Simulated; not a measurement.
**BAs (zincblende type): how the settings move a single-point run**

Question: which choices in the input matter for BAs (zincblende type)?

Computed with an electronic-structure code (reference: DFT, r2SCAN, all-electron LAPW, scalar-relativistic, unless a step's input says otherwise).

1 further run of the same task is left out (it didn't finish).

## 1. Starting point

The structure is cubic, space group F-43m (No. 216). Conventional cell: a = 4.784 Å, b = 4.784 Å, c = 4.784 Å, α = 90.00°, β = 90.00°, γ = 90.00°. B (site symmetry -43m) is surrounded by 4 As at 2.07 Å. As (site symmetry -43m) has 4 B at 2.07 Å as nearest neighbours.

Structure file:

```xyz
2
Lattice="0.0000 2.3919 2.3919 2.3919 0.0000 2.3919 2.3919 2.3919 0.0000" Properties=species:S:1:pos:R:3 pbc="T T T"
B     0.0000    0.0000    0.0000
As    1.1959    1.1959    1.1959
```

## 2. Baseline

The input, input.yaml:

```yaml
crystal:
  lattice:
    - [0.0, 2.3918569478, 2.3918569478]
    - [2.3918569478, 0.0, 2.3918569478]
    - [2.3918569478, 2.3918569478, 0.0]
  atoms:
    - { symbol: B, position: [0.0, 0.0, 0.0] }
    - { symbol: As, position: [0.25, 0.25, 0.25] }
kpoints:
  mp_grid: { grid: [15, 15, 15] }
  band_path:
    path:
      - [0.0, 0.0, 0.0]
      - [-0.5, -0.5, 0.0]
      - [-0.375, -0.375, 0.25]
      - [-0.375, 0.0, 0.375]
      - [0.0, 0.0, 0.0]
      - [0.0, 0.0, 0.5]
      - [-0.5, -0.25, 0.25]
      - [-0.5, -0.5, 0.0]
    npoints: 14
scf:
  occupations: { method: fermi_dirac, width: 0.1 }
hamiltonian:
  xc: r2scan
  pseudopotentials: { kind: all_electron, lapw: { basis_error: 0.001 } }
output:
  forces: true
  stress: true
  eigenvalues: true
  populations: true
  dos: { projected: true, de: 0.2, e_range: [-14, 8] }
```

Run with:

```bash
$ dft run input.yaml --threads 1 --pin off --max-ram 2048MiB --backend cpu --events-out ev --progress --plain --runs-dir out
```

The main lines of its log:

```text
[...]
Basis set: ecut = 313.5284995715501 eV, 331 PW (Γ), exchange–correlation at level 3
[...]
k-points: 120 of 3375 (time reversal used)
[...]
SCF iter   1: F=—  HF=-62211.922926 eV  |F-HF|=—  |Δ(HF+E_count)|=         —  Δρ=6.43e-2  dr2=1.45e0  dr2_τ=3.21e-2  ethr=5.18e-3  ⟨swp⟩=2.0  Hψ=14257  notcnv=0
preconditioner: auto → none  [insulator: Δε(μ)=1.754 eV  Ē_g=13.186 eV  σ=0.100 eV  W_gap=1.00  n_scr=14 (ndim 8)  ℏωp=20.1 eV  f_vac=0.000  D(μ)=0.00/eV (n_scr^D=0)  ε∞_Penn≈3.3]
[...]
SCF iter   2: F=—  HF=-62211.587522 eV  |F-HF|=—  |Δ(HF+E_count)|=   3.35e-1  Δρ=2.21e-2  dr2=1.18e-1  dr2_τ=1.03e-1  ethr=4.20e-4  ⟨swp⟩=2.0  Hψ=10987  notcnv=0
[...]
SCF iter   6: F=—  HF=-62211.594542 eV  |F-HF|=—  |Δ(HF+E_count)|=   4.58e-5  Δρ=3.34e-5  dr2=1.17e-7  dr2_τ=4.46e-7  ethr=7.61e-8  ⟨swp⟩=3.0  Hψ=6130  notcnv=0
SCF iter   7: F=-62211.594542 eV  HF=-62211.594542 eV  |F-HF|=7.12e-9  |Δ(HF+E_count)|=   5.35e-7  Δρ=3.56e-6  dr2=1.86e-9  dr2_τ=2.95e-9  ethr=4.17e-10  ⟨swp⟩=3.0  Hψ=6130  notcnv=0
[...]
SCF converged after 7 iterations
Free energy (F): -62211.594542 eV
[...]
E sigma→0 (E₀):  -62211.594535 eV
[...]
Fermi energy:    12.227831 eV
[...]
  P = ⅓ Tr σ = 0.0608 GPa (0.608 kbar)
[...]
```

It took 31 s on 1 thread of Arm Neoverse V2, shared host; peak memory 0.39 GiB.

## 3. Changed: mp_grid.shift [0.5, 0.5, 0.5], mixing.algorithm anderson, mixing.beta 0.2, lower_state_search standard

input.yaml, as its differences from that of step 2:

```diff
@@ -9,3 +9,3 @@
 kpoints:
-  mp_grid: { grid: [15, 15, 15] }
+  mp_grid: { grid: [15, 15, 15], shift: [0.5, 0.5, 0.5] }
   band_path:
@@ -23,2 +23,4 @@
   occupations: { method: fermi_dirac, width: 0.1 }
+  mixing: { algorithm: anderson, beta: 0.2 }
+  lower_state_search: standard
 hamiltonian:
@@ -31,2 +33 @@
   populations: true
-  dos: { projected: true, de: 0.2, e_range: [-14, 8] }
```

Run with:

```bash
$ dft run input.yaml --threads 1 --pin off --max-ram 2048MiB --backend cpu --events-out ev --progress --plain --runs-dir out
```

What it wrote, shortened:

```text
Warning: crystal.symmetry: narrowed to the stabiliser of the k-point mesh — unitary ops 24 → 6; excluded 18 operations that carry a point of the 15×15×15 mesh (shift [0.5, 0.5, 0.5]) off the mesh (the run samples exactly the mesh kpoints.mp_grid names, as under crystal.symmetry.detect: [...]
B: projections on atomic orbitals take those of the free atom 1s2 2s2 2p1, of charge +0.00 (hamiltonian.pseudopotentials.projection_atoms)
As: projections on atomic orbitals take those of the free atom 1s2 2s2 2p6 3s2 3p6 3d10 4s2 4p3, of charge +0.00 (hamiltonian.pseudopotentials.projection_atoms)
LAPW: plane waves up to 9.071 Å⁻¹, error target 1.0e-3 eV per atom; small_component_spin mean_spin; B in spheres of 0.854 Å, 5 of its electrons in bands, Dirac shells []; As in spheres of 1.218 Å, 23 of its electrons in bands, Dirac shells []
[...]
Pseudopotentials: kind: all_electron
Pseudopotential: B, LAPW, valence charge 5, Koelling and Harmon's equation, gaussian nucleus
Pseudopotential: As, LAPW, valence charge 23, Koelling and Harmon's equation, gaussian nucleus
Functional definition: r2SCAN
[...]
Crystal: 2 atoms, lattice volume = 27.368 Å³
Basis set: ecut = 313.5284995715501 eV, 331 PW (Γ), exchange–correlation at level 3
Bands: 18, of which v1, the nominal top of the filled ones, is band 14 counted from 1 (13 counted from 0)
Symmetry: 6 space group operations
k-points: 344 of 3375 (time reversal used)
[...]
SCF iter   1: F=—  HF=-62211.922926 eV  |F-HF|=—  |Δ(HF+E_count)|=         —  Δρ=6.43e-2  dr2=1.45e0  dr2_τ=3.21e-2  ethr=5.18e-3  ⟨swp⟩=2.0  Hψ=40885  notcnv=0
[...]
the basis was enlarged: its passes take 634.3 KiB over the memory plan, 1 of 1 planned eigensolver slots
[...]
SCF iter   9: F=-62211.594544 eV  HF=-62211.594544 eV  |F-HF|=9.57e-9  |Δ(HF+E_count)|=   1.29e-7  Δρ=5.93e-6  dr2=6.73e-9  dr2_τ=3.58e-10  ethr=1.74e-9  ⟨swp⟩=3.0  Hψ=17162  notcnv=0
[...]
NSCF: frozen V_eff on 99 k-points
SCF converged after 9 iterations
Stability not checked: this state was not tested for a lower state beside it, because the mixer in use, unlike msr1, does not test its closes by its own steps (another_mixer; see scf.mixing.algorithm and scf.lower_state_search)
Free energy (F): -62211.594544 eV
[...]
E sigma→0 (E₀):  -62211.594538 eV
Entropy (-TS):   -0.000013 eV (-0.006 meV/atom)
Fermi energy:    12.227846 eV
[...]
--- Forces (eV/Å), atoms counted from 1 ---
  atom   1  B     -0.00001025    -0.00001025    -0.00001025
  atom   2  As     0.00001044     0.00001044     0.00001044
[...]
--- Stress (GPa, compression-positive) ---
        0.060077      -0.000041      -0.000041
       -0.000041       0.060077      -0.000041
       -0.000041      -0.000041       0.060077
  P = ⅓ Tr σ = 0.0601 GPa (0.601 kbar)
--- Band table (eV; the first three rows and the last of 344) ---
  k-point 0: bands = ["-179.2118", "-165.5013", "-120.7224", "-120.7224", "-120.7224", "-25.1205", "-25.1205", "-25.1205", "-25.0928", "-25.0928", "-4.5393", "11.3496", "11.5194", "11.5194", "15.0502", "15.0502", "15.0664", "16.7267"]
[...]
--- Löwdin populations: 2 sites ---
  site symbol       q [e]
     0      B      5.5874
     1     As     32.3711
  spilling = 0.001093 (of n_electrons = 38.000000)
```

Wall time 84 s (1 thread of Arm Neoverse V2, shared host); peak memory 0.66 GiB.

Changing the k-point mesh, mixing and search for lower states moves the energy by 0.0 meV/atom, and the gap on the mesh goes from 1.37 to 1.49 eV. A gap read on a mesh depends on which points the mesh holds, and a coarse mesh shifts the density too.

## 4. Changing settings: dr2_threshold 1.0e-08

input.yaml, as its differences from that of step 2:

```diff
@@ -23,2 +23,3 @@
   occupations: { method: fermi_dirac, width: 0.1 }
+  convergence: { dr2_threshold: 1.0e-08 }
 hamiltonian:
@@ -31,2 +32 @@
   populations: true
-  dos: { projected: true, de: 0.2, e_range: [-14, 8] }
```

Run with:

```bash
$ dft run input.yaml --threads 1 --pin off --max-ram 2048MiB --backend cpu --events-out ev --progress --plain --runs-dir out
```

What it wrote, shortened:

```text
B: projections on atomic orbitals take those of the free atom 1s2 2s2 2p1, of charge +0.00 (hamiltonian.pseudopotentials.projection_atoms)
As: projections on atomic orbitals take those of the free atom 1s2 2s2 2p6 3s2 3p6 3d10 4s2 4p3, of charge +0.00 (hamiltonian.pseudopotentials.projection_atoms)
LAPW: plane waves up to 9.071 Å⁻¹, error target 1.0e-3 eV per atom; small_component_spin mean_spin; B in spheres of 0.854 Å, 5 of its electrons in bands, Dirac shells []; As in spheres of 1.218 Å, 23 of its electrons in bands, Dirac shells []
[...]
Pseudopotentials: kind: all_electron
Pseudopotential: B, LAPW, valence charge 5, Koelling and Harmon's equation, gaussian nucleus
Pseudopotential: As, LAPW, valence charge 23, Koelling and Harmon's equation, gaussian nucleus
Functional definition: r2SCAN
[...]
Crystal: 2 atoms, lattice volume = 27.368 Å³
[...]
NSCF: frozen V_eff on 99 k-points
SCF converged after 7 iterations
Free energy (F): -62211.594542 eV
[...]
E sigma→0 (E₀):  -62211.594535 eV
Entropy (-TS):   -0.000014 eV (-0.007 meV/atom)
Fermi energy:    12.227831 eV
[...]
--- Forces (eV/Å), atoms counted from 1 ---
  atom   1  B      0.00000000    -0.00000000     0.00000000
  atom   2  As    -0.00000000     0.00000000    -0.00000000
[...]
--- Stress (GPa, compression-positive) ---
        0.060830      -0.000000       0.000000
       -0.000000       0.060830       0.000000
        0.000000       0.000000       0.060830
  P = ⅓ Tr σ = 0.0608 GPa (0.608 kbar)
--- Band table (eV; the first three rows and the last of 120) ---
  k-point 0: bands = ["-179.2118", "-165.5010", "-120.7223", "-120.7223", "-120.7223", "-25.1205", "-25.1205", "-25.1205", "-25.0928", "-25.0928", "-4.5584", "11.5603", "11.5603", "11.5603", "14.9967", "14.9967", "14.9967", "16.6264"]
[...]
--- Löwdin populations: 2 sites ---
  site symbol       q [e]
     0      B      5.5874
     1     As     32.3711
  spilling = 0.001093 (of n_electrons = 38.000000)
```

Wall time 31 s (1 thread of Arm Neoverse V2, shared host); peak memory 0.39 GiB.

Energy and cycle count are those of the reference, so the change (convergence setting) left the result and the number of cycles as they were.

## 5. Side by side

```tsv
run	ending	energy change	pressure (GPa)	gap (eV)	force (eV/Å)	cycles	time
reference	converged	0	0.1	1.37	0.00	7	31 s
1: mp_grid.shift [0.5, 0.5, 0.5], mixing.algorithm anderson, mixing.beta 0.2, lower_state_search standard	converged	0.0 meV/atom	0.1	1.49	0.00	9	84 s
2: dr2_threshold 1.0e-08	converged	0.0 meV/atom	0.1	1.37	0.00	7	31 s
```

Times don't compare one to one where runs were asked for different outputs or read a saved state (see the inputs); cycles may leave out searches for a lower state.

Residual by cycle in the longest SCF loop of each run; runs are numbered as in the table. The quantity is the density residual dr2, in eV.

```tsv
cycle	reference	run 1	run 2
1	1.45	1.45	1.45
2	0.118	0.628	0.118
3	0.0194	0.0813	0.0194
4	3.8e-4	0.00571	3.8e-4
5	2.1e-5	0.00273	2.1e-5
6	1.2e-7	4.4e-5	1.2e-7
7	1.9e-9	3.8e-6	1.9e-9
8	-	4.9e-7	-
9	-	6.7e-9	-
```

**Reading.** Of the converged runs whose energies compare with the reference's, none moves it noticeably. The gap spans 1.37 to 1.49 eV over the reference and the converged variants (gaps read on unlike meshes, which can miss the band edges). Of the variants the dearest is «mp_grid.shift [0.5, 0.5, 0.5], mixing.algorithm anderson, mixing.beta 0.2, lower_state_search standard» (84 s), the cheapest «dr2_threshold 1.0e-08» (31 s), on a shared host.
